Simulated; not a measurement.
# Thermal properties of WSeS from its phonons

All numbers below come from DFT PBE, scalar-relativistic, plane waves, PAW. Cutoff 420 eV, 12×12×2 k-points (Γ-centred), fixed occupations. No spin polarisation. Phonons by linear response, acoustic sum rule imposed.

Relaxed structure:
```cif
data_structure
_symmetry_space_group_name_H-M 'P 1'
_symmetry_Int_Tables_number 1
_cell_length_a 3.2530
_cell_length_b 3.2530
_cell_length_c 14.7252
_cell_angle_alpha 90.000
_cell_angle_beta 90.000
_cell_angle_gamma 120.000
_cell_volume 134.95
loop_
_atom_site_label
_atom_site_type_symbol
_atom_site_fract_x
_atom_site_fract_y
_atom_site_fract_z
_atom_site_occupancy
W1 W 0.66667 0.33333 0.74998 1
W2 W 0.33333 0.66667 0.24998 1
Se1 Se 0.33333 0.66667 0.86636 1
Se2 Se 0.66667 0.33333 0.36636 1
S1 S 0.33333 0.66667 0.64566 1
S2 S 0.66667 0.33333 0.14566 1
```

It was reached by relaxing an invented guess, and it needn't be the stable form of this composition. Spin–orbit coupling is left out, which matters for heavy elements. The q mesh is coarse, so values between its points are rough. Modes under 40 cm⁻¹ are poorly fixed. No dispersion correction is applied, so modes and constants that involve weak contacts between layers, chains or molecules come out too soft.

Force constants from linear response on a 3×3×1 q mesh, interpolated to a fine mesh.

Question: Give the zero-point energy per atom.

Answer: 42.0 meV.

Question: How large are the vibrational entropy and heat capacity at 300 K?

Answer: S = 3.33 k_B and C_V = 2.68 k_B per atom, 89 % of the Dulong–Petit value.

Question: Tabulate them against temperature.

Answer:
```tsv
T (K)	F_vib (meV/atom)	S (k_B/atom)	C_V (k_B/atom)
100	38.8	0.97	1.43
200	24.6	2.30	2.37
300	0.1	3.33	2.68
400	-32.2	4.13	2.81
500	-70.6	4.76	2.88
600	-114.0	5.29	2.91
700	-161.6	5.74	2.94
800	-212.8	6.13	2.95
900	-267.2	6.48	2.96
1000	-324.4	6.79	2.97
```

Run time: the PBE phonon run behind this took 16 min of wall time on 3 threads of Arm Neoverse V2, with a peak memory of 2.3 GiB. Command: `dft run input.yaml --threads 3 --pin off --max-ram 7680MiB --backend cpu --events-out ev --progress --plain --runs-dir out`. The host was shared, so the time is rough. The program was a development build.
